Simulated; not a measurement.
Computed with DFT PBE, scalar-relativistic, plane waves, PAW. Plane waves to 420 eV, an 8×8×4 mesh through Γ for the 8-atom cell and 0.02 eV Gaussian smearing; no spin polarisation.

Formation energies are uncorrected and refer to the elements' standard structures at the same level. The references include black phosphorus.

Problem. Suggest a trial structure for a tetragonal semiconductor with formula Al₃BP₄, with a gap near 1.0 eV, a formation energy near −0.40 eV/atom and about 18 Å³ per atom, in a cell of 8 atoms.

Solution. Al₃BP₄, space group P-4m2 (No. 115). Around Al on a site of symmetry -4m2 lie 4 P at 2.34 Å; Al on a site of symmetry 2mm is surrounded by 4 P at 2.34–2.36 Å; around B lie 4 P at 2.13 Å; around P on its first site lie 4 Al at 2.34 Å; 1 more site not described.

```cif
data_structure
_symmetry_space_group_name_H-M 'P-4m2'
_symmetry_Int_Tables_number 115
_cell_length_a 3.6889
_cell_length_b 3.6889
_cell_length_c 10.8397
_cell_angle_alpha 90.000
_cell_angle_beta 90.000
_cell_angle_gamma 90.000
_cell_volume 147.51
loop_
_atom_site_label
_atom_site_type_symbol
_atom_site_symmetry_multiplicity
_atom_site_Wyckoff_symbol
_atom_site_fract_x
_atom_site_fract_y
_atom_site_fract_z
_atom_site_occupancy
Al1 Al 1 a 0.00000 0.00000 0.00000 1
Al2 Al 2 f 0.50000 0.50000 0.26621 1
B1 B 1 d 0.00000 0.00000 0.50000 1
P1 P 2 g 0.50000 0.00000 0.13323 1
P2 P 2 g 0.00000 0.50000 0.40136 1
```

| Property | Result |
| --- | --- |
| Volume per atom | 18.44 Å³ |
| Density | 2.43 g/cm³ |
| Formation energy | −0.398 eV/atom |
| Gap on the 8×8×4 mesh of the 8-atom cell | 0.97 eV |

It was reached by relaxing an invented guess, and it needn't be the stable form of this composition. The answer needn't be unique; the calculation gave this one.

Kohn–Sham gaps at this level usually fall short of measured ones. The reference form of P is held partly by dispersion forces, which this level lacks. A structure relaxed within its symmetry needn't be a true minimum. Another cell of Al3BP4 relaxed alike, in I-42m, lies 70 meV/atom lower, so this cell isn't the stable form at this level.

Wall time of the runs with 8 atoms in the input, where recorded: PBE single point, 9.4 s; PBE cell relaxation (3 runs), 46 to 73 s each. They ran on one thread of Intel Xeon at 2.7 GHz. Launch command: `dft run input.yaml --threads 1 --pin off --max-ram 2560MiB --backend cpu --events-out ev --progress --plain --runs-dir out`. This isn't a like-for-like benchmark. The hosts were shared, so the times are rough. The program was a development build.
